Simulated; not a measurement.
C in the diamond structure, relaxed with r2SCAN in a PAW code: space group Fd-3m (No. 227), cubic; conventional cell a = 3.560 Å, 5.64 Å³ an atom. C is surrounded by 4 C at 1.54 Å. The primitive cell holds 2 atoms in 11.28 Å³. Calculated for a static, non-magnetic cell.

Computed values: HSE06 (8×8×8) gives a least gap of 5.30 eV and a least direct gap of 6.99 eV. r2SCAN's ε∞ is 5.78. PBEsol's static dielectric constant, on its own cell and averaged over directions, is 5.9.

Question: At what wavelength does absorption set in by HSE06, excitons left aside?

Answer: λ = 1239.84 eV nm/E: 234 nm for the least gap, where it needs phonons and is weak, and 177 nm for direct transitions. That lies in the ultraviolet, so by this gap the crystal is transparent to visible light.

Question: What refractive index and reflectivity at normal incidence follow, below the gap and above the phonons?

Answer: n = √5.78 = 2.404; R = ((n − 1)/(n + 1))² = (1.404/3.404)² = 17.0 % a face.

Question: As a gate dielectric 5 nm thick, what equivalent oxide thickness and capacitance would it have, with 3.9 for amorphous SiO₂?

Answer: EOT = t × 3.9/κ = 5 × 3.9/5.9 = 3.31 nm; C/A = ε₀κ/t = 8.854 × 5.9/5 = 10.4 fF/µm². This takes the ideal crystal's mean κ, without interface layers.

The meshes of the hybrids are coarse, so their gaps aren't converged to the digits shown.

Cost: 8 timed runs behind this needed 0.61 to 14 s of wall time each (median 4.7 s), on 4 threads of Intel Xeon Platinum 8259CL (Skylake/Cascade Lake). For example: PBE band structure, 0.66 s; r2SCAN relaxation, 2.5 s; PBE relaxation, 7 s; HSE06 single point, 14 s. This isn't a like-for-like benchmark. The hosts were shared with other jobs. The program was a development build.
